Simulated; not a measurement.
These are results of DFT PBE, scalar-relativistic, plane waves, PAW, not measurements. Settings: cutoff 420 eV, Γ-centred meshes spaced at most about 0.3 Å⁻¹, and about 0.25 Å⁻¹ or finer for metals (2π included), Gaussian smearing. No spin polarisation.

All energies are static (0 K, no zero-point motion).

Task: Order these relaxed structures of RbAl2 by energy, lowest first, with the energy over the lowest of them.
A.

```xyz
3
Lattice="5.8486 0.0000 0.0000 -2.9243 5.0651 0.0000 0.0000 0.0000 3.0138" Properties=species:S:1:pos:R:3 pbc="T T T"
Rb    0.0000    0.0000    0.0000
Al    0.0000    3.3767    0.0000
Al    2.9243    1.6884    0.0000
```

B.

```xyz
3
Lattice="6.8110 0.0000 0.0000 0.0000 6.8110 0.0000 0.0000 0.0000 2.9668" Properties=species:S:1:pos:R:3 pbc="T T T"
Rb    0.0000    0.0000    0.0000
Al    3.4055    0.0000    1.4834
Al    0.0000    3.4055    1.4834
```

C.

```xyz
6
Lattice="0.0000 4.3211 4.3211 4.3211 0.0000 4.3211 4.3211 4.3211 0.0000" Properties=species:S:1:pos:R:3 pbc="T T T"
Rb    4.3211    4.3211    4.3211
Rb    6.4817    6.4817    6.4817
Al    1.0803    1.0803    1.0803
Al    1.0803    3.2409    3.2409
Al    3.2409    3.2409    1.0803
Al    3.2409    1.0803    3.2409
```

Result: C (0 meV/atom), A (363 meV/atom), B (796 meV/atom). Forms: C cubic Laves (C15) type, Fd-3m; A P6/mmm; B P4/mmm. Counting all near atoms (those within 1.25 times the shortest distance at each site; a plus sign parts nearer from farther groups): C has Rb 16, Al 6+6; A has Rb 2+6, Al 2+6; B has Rb 2, Al 2. All come from invented guesses. The lowest form computed isn't among them: it has the AlB2 type, space group P6/mmm (No. 191), 35.4 Å³/atom and lies 44 meV/atom below the best shown. Even the lowest of the cells shown lies +0.31 eV/atom against the elements.

Cells relaxed within their symmetry can be saddle points. Some candidate types were left out of the draw beforehand, so a known form may be missing.
